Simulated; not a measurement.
# Coordination and ⁹¹Zr quadrupole coupling in Zr3N4 under strain

Cell: a structure deposited in the COD, relaxed with PBE at fixed cell and then changed (z compressed by 3 %, ions relaxed).

```xyz
14
Lattice="-3.3700 3.3700 3.2689 3.3700 -3.3700 3.2689 3.3700 3.3700 -3.2689" Properties=species:S:1:pos:R:3 pbc="T T T"
Zr    2.5043    0.0000    1.6345
Zr    1.6850    2.5507    0.0000
Zr    0.8657    0.0000    4.9034
Zr    5.0550    0.8193    0.0000
Zr    0.0000    1.6850    2.4517
Zr    0.0000    5.0550    0.8172
N     0.4736    0.4876    0.4696
N    -1.1974    1.2114    4.4338
N    -0.4736    2.8824    0.4696
N     4.5674   -1.2114    1.1649
N     0.4736   -0.4876    2.7993
N     2.1726    2.1586    2.1040
N     2.8964    0.4876   -0.4696
N     1.1974    4.5814   -1.1649
```

Atom numbers follow the list; atoms alike are taken as one site, whose name carries the number of the first.

The numbers come from a DFT calculation (PBE, plane waves and PAW, scalar-relativistic, 420 eV cutoff, Γ-centred 6×6×6 k-points, Fermi–Dirac smearing 0.02 eV).

Q(⁹¹Zr) = -176.0 mb.

Task: Rank these Zr sites by |C_Q|, smallest first.
A. Zr1: 8 N at 2.20–2.44 Å
B. Zr5: 8 N at 2.25–2.36 Å

Result: B (19.3 MHz, η = 0.00), A (41.8 MHz, η = 0.50).

An axis of threefold or higher order runs through Zr5, so V_zz lies along it and η is zero. Like point charges on the first shell alone (each adding as 1/d³) would give the same order.

Without spin–orbit coupling (the program notes it for Zr) the gradients can shift by some per cent, and by up to a factor of two, as the program warns. At this changed cell the PBE pressure is 12 GPa.

The run behind this (14 atoms in its input) took 36 s on 4 threads of Intel Xeon Platinum 8259CL (Skylake/Cascade Lake), with a peak memory of 0.84 GiB. The command was `dft run input.yaml --threads 4 --pin off --max-ram 8192MiB --backend cpu --events-out ev --progress --plain --runs-dir out`. The host was shared, so the time is rough. The program was a development build.
